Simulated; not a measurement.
## Computed properties of TiSeTe (Janus 1T monolayer)

All numbers come from a plane-wave code. These are computed values for a non-magnetic cell that may be hypothetical; none is a measurement.

TiSeTe as a Janus 1T monolayer, relaxed with r2SCAN. In-plane lattice: a = 3.683 Å, b = 3.683 Å, γ = 120.0°; thickness between the outer nuclei 3.19 Å. Ti is surrounded by 3 Se at 2.53 Å and 3 Te at 2.80 Å; Se is surrounded by 3 Ti at 2.53 Å; Te is surrounded by 3 Ti at 2.80 Å.

Relaxed lattice by functional, symmetry kept:
```csv
functional,k mesh,a (Å),thickness (Å)
PBE,6×6×1,3.664,3.25
r2SCAN,12×12×1,3.683,3.19
PBEsol,12×12×1,3.573,3.28
LDA,12×12×1,3.535,3.26
```

On this one geometry the levels give:
```csv
level,k mesh,gap (eV),kind,edges,least direct gap (eV),rough cost
LDA,12×12×1,none (overlap 0.30),–,–,–,50 core-seconds
PBE,12×12×1,none (overlap 0.30),–,–,–,60 core-seconds
PBE+SOC,12×12×1,none (overlap 0.30),–,–,–,4 core-minutes
r2SCAN,12×12×1,none (overlap 0.25),–,–,–,2 core-minutes
```
All runs use a smearing of 0.02 eV.
Wave cutoffs: 420 eV, 500 eV (r2SCAN).
Costs come from shared machines and give only the order; PBE's includes the band path. The runs had 4 threads of Intel(R) Xeon(R) Processor @ 2.50GHz (Skylake/Cascade Lake), on a shared host.

r2SCAN gives no gap: the lowest nominally empty band dips 0.25 eV below the top of the last filled one (its bottom at M, the top at Γ), so the cell is a metal or semimetal at this level. With PBE+SOC the bands overlap by 0.30 eV (counted from 1, band 44 peaks at Γ and band 45 bottoms out at M): no gap.

No level opens a gap, but no hybrid is among them, and semilocal functionals can close a real gap.

Only the levels marked +SOC include spin-orbit coupling.

For some runs the program warns that the potential is rough where the density is thin, which bears on empty states near the vacuum.
